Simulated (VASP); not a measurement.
# Si3H3C in VASP: settings compared, part 2 of 2

VASP 6.6.1.

## Step 4: Relaxation of the atoms, PBE

Contents of INCAR:

```
  PREC = Accurate
  ENCUT = 520
  EDIFF = 1E-7
  ISMEAR = -1
  SIGMA = 0.05
  LREAL = F
  LASPH = T
  NELM = 80
  ALGO = Normal
  ISIF = 2
  LWAVE = F
  LCHARG = F
  GGA = PE
  IBRION = 2
  NSW = 60
  EDIFFG = -0.01
  KPAR = 4
```

Contents of KPOINTS:

```
Automatic mesh
0
Gamma
  6 6 1
```

Contents of POSCAR:

```
Si3H3C
1.0
    3.8402969300      0.0000000000      0.0000000000
   -1.9201484600      3.3257947000      0.0000000000
    0.0000000000      0.0000000000     23.6350759500
Si C H
6 2 6
Direct
    0.0000000000      0.0000000000      0.3507498800
    0.6666666700      0.3333333300      0.3839165700
    0.6666666700      0.3333333300      0.4834166500
    0.3333333300      0.6666666700      0.5165833500
    0.3333333300      0.6666666700      0.6160834300
    0.0000000000      0.0000000000      0.6492501200
    0.0000000000      0.0000000000      0.7296391200
    0.0000000000      0.0000000000      0.2703608800
    0.3097004200      0.1548502100      0.7461400200
    0.8451497900      0.1548502100      0.7461400200
    0.8451497900      0.6902995800      0.7461400200
    0.1548502100      0.3097004200      0.2538599800
    0.6902995800      0.8451497900      0.2538599800
    0.1548502100      0.8451497900      0.2538599800
```

Potentials or basis: VASP PAW PBE potentials, release 64 (Si, C, H).

Started as:

```
$ cat potpaw_PBE.64/Si/POTCAR potpaw_PBE.64/C/POTCAR potpaw_PBE.64/H/POTCAR > POTCAR
$ mpirun -np 4 vasp_std > vasp.out
```

OUTCAR:

```text
PREC = Accurate
   ENCUT = 520
   EDIFF = 1E-7
   ISMEAR = -1
   LREAL = F
   LASPH = T
   NELM = 80
   ISIF = 2
   GGA = PE
   IBRION = 2
   NSW = 60
   EDIFFG = -0.01

 ion  position               nearest neighbor table
   1  0.000  0.000  0.351-   8 1.90   2 2.35   2 2.35   2 2.35
   2  0.667  0.333  0.384-   1 2.35   3 2.35   1 2.35   1 2.35
   3  0.667  0.333  0.483-   2 2.35   4 2.35   4 2.35   4 2.35
   4  0.333  0.667  0.517-   5 2.35   3 2.35   3 2.35   3 2.35
   5  0.333  0.667  0.616-   6 2.35   4 2.35   6 2.35   6 2.35
   6  0.000  0.000  0.649-   7 1.90   5 2.35   5 2.35   5 2.35
   7  0.000  0.000  0.730-  10 1.10  11 1.10   9 1.10   6 1.90
   8  0.000  0.000  0.270-  14 1.10  12 1.10  13 1.10   1 1.90
   9  0.310  0.155  0.746-   7 1.10
  10  0.845  0.155  0.746-   7 1.10
  11  0.845  0.690  0.746-   7 1.10
  12  0.155  0.310  0.254-   8 1.10
  13  0.690  0.845  0.254-   8 1.10
  14  0.155  0.845  0.254-   8 1.10

  LATTYP: Found a hexagonal cell.
[... 336 lines left out ...]

 number of electron      37.9999999 magnetization

------------------------ aborting loop because EDIFF is reached ----------------------------------------
[... 91 lines left out ...]
--------------------------------------- Ionic step       19  -------------------------------------------

 number of electron      37.9999999 magnetization

 Free energy of the ion-electron system (eV)
  ---------------------------------------------------
  ext. energy  EPLUGINS =         0.00000000
  ---------------------------------------------------
  free energy    TOTEN  =       -72.69529699 eV

  energy without entropy =      -72.69529270  energy(sigma->0) =      -72.69529484

 E-fermi :   1.2869     XC(G=0):  -5.6111

 val. band max:        0.7712275066   @ k =   0.0000   0.0000   0.0000
 cond. band min:       1.8257934656   @ k =   0.5000   0.0000   0.0000
 fundamental gap:      1.0545659590
 Fermi energy:         1.2869446420

 k-point     1 :       0.0000    0.0000    0.0000
  band No.  band energies     occupation
      1     -13.0049      2.00000
      2     -13.0029      2.00000
      3     -10.6937      2.00000
      4      -9.8563      2.00000
      5      -9.0431      2.00000
      6      -5.5238      2.00000
[... 240 lines left out ...]
  FREE ENERGIE OF THE ION-ELECTRON SYSTEM (eV)
  ---------------------------------------------------
  free  energy   TOTEN  =       -72.6952969937 eV

  energy  without entropy=      -72.6952926955  energy(sigma->0) =      -72.69529484

 reached required accuracy - stopping structural energy minimisation
```

OSZICAR:

```text
N       E                     dE             d eps       ncg     rms          rms(c)
DAV:   1     0.171243527472E+03    0.17124E+03   -0.14297E+04   378   0.110E+03
DAV:   2    -0.556630038680E+02   -0.22691E+03   -0.22061E+03   507   0.202E+02
DAV:   3    -0.776616033242E+02   -0.21999E+02   -0.21837E+02   468   0.663E+01
DAV:   4    -0.786439881784E+02   -0.98238E+00   -0.98067E+00   521   0.164E+01
[... 223 lines left out ...]
       N       E                     dE             d eps       ncg     rms          rms(c)
DAV:   1    -0.726952984534E+02   -0.20031E-04   -0.60812E-04   384   0.137E-01    0.108E-02
DAV:   2    -0.726952973563E+02    0.10971E-05   -0.21793E-05   455   0.271E-02    0.610E-03
DAV:   3    -0.726952969206E+02    0.43564E-06   -0.73934E-06   449   0.122E-02    0.298E-03
DAV:   4    -0.726952969937E+02   -0.73093E-07   -0.74520E-07   467   0.487E-03
  19 F= -.72695297E+02 E0= -.72695295E+02  d E =-.538743E-04
```

Wall time 5.4 min (4 MPI ranks of Intel Xeon 6975P-C (Granite Rapids), shared host); peak memory 0.44 GiB.

What came out:

```
Free energy                  : -72.6953 eV
Energy gained by relaxing    : 0.8 meV/atom
Ionic steps                  : 19
Largest force after relaxing : 0.008 eV/Å
Band gap on the k mesh       : 1.05 eV, indirect (least direct gap 1.65 eV)
```

Forces in eV/Å, atoms in the order of the input:
```
Si   0.000  0.000  0.000
Si   0.000  0.000  0.006
Si   0.000  0.000  0.007
Si   0.000  0.000 -0.007
Si   0.000  0.000 -0.006
Si   0.000  0.000  0.000
C    0.000  0.000  0.005
C    0.000  0.000 -0.005
H   -0.005 -0.003  0.005
H    0.005 -0.003  0.005
H    0.000  0.006  0.005
H    0.000 -0.006 -0.005
H    0.005  0.003 -0.005
H   -0.005  0.003 -0.005
```

The path:
```
step  energy change (eV)  largest force (eV/Å)  pressure (GPa)
   1              0.0000                0.2409            1.02
   2              0.0015                0.4096            1.35
   3             -0.0042                0.0706            1.17
   4             -0.0055                0.0516            1.19
   5             -0.0060                0.0574            1.22
   6             -0.0068                0.0502            1.16
   7             -0.0069                0.0683            1.14
   8             -0.0077                0.0602            1.11
   9             -0.0088                0.0817            1.00
  10             -0.0095                0.0713            0.98
  11             -0.0102                0.1244            0.90
  12             -0.0104                0.1173            0.90
  13             -0.0109                0.0988            0.89
  14             -0.0113                0.0601            0.87
  15             -0.0113                0.0662            0.87
  16             -0.0115                0.0382            0.88
  17             -0.0116                0.0180            0.88
  18             -0.0116                0.0127            0.87
  19             -0.0116                0.0079            0.86
```

Final structure:
```
Si C H
1.0
     3.84030    0.00000    0.00000
    -1.92015    3.32579    0.00000
     0.00000    0.00000   23.63508
Si C H
6 2 6
Direct
  0.00000 0.00000 0.34967
  0.66667 0.33333 0.38334
  0.66667 0.33333 0.48316
  0.33333 0.66667 0.51684
  0.33333 0.66667 0.61666
  0.00000 0.00000 0.65033
  0.00000 0.00000 0.73121
  0.00000 0.00000 0.26879
  0.30729 0.15364 0.74796
  0.84636 0.15364 0.74796
  0.84636 0.69271 0.74796
  0.15364 0.30729 0.25204
  0.69271 0.84636 0.25204
  0.15364 0.84636 0.25204
```

Expect the measured gap to be larger: semilocal functionals such as PBE lack the derivative discontinuity.

## Step 5: Overview

```csv
level,potentials or basis,gap on the mesh (eV),largest force (eV/Å)
LDA,"VASP PAW LDA potentials, release 64 (Si, C, H)",0.89,0.02
RPBE,"VASP PAW PBE potentials, release 64 (Si, C, H)",1.14,0.01
PBE,"VASP PAW PBE potentials, release 64 (Si, C, H)",1.05,0.01
```

Alike in all rows: task relaxation of the atoms; no spin polarisation; cell atoms relaxed; k mesh 6 × 6 × 1; cutoff (eV) 520; smearing fermi-dirac 0.05 eV.

Caveats: the PAW data sets were made with another functional, which shifts forces and pressure a little (some runs).

Total energies depend on the potentials used, so only differences within one code and one set of settings carry meaning.
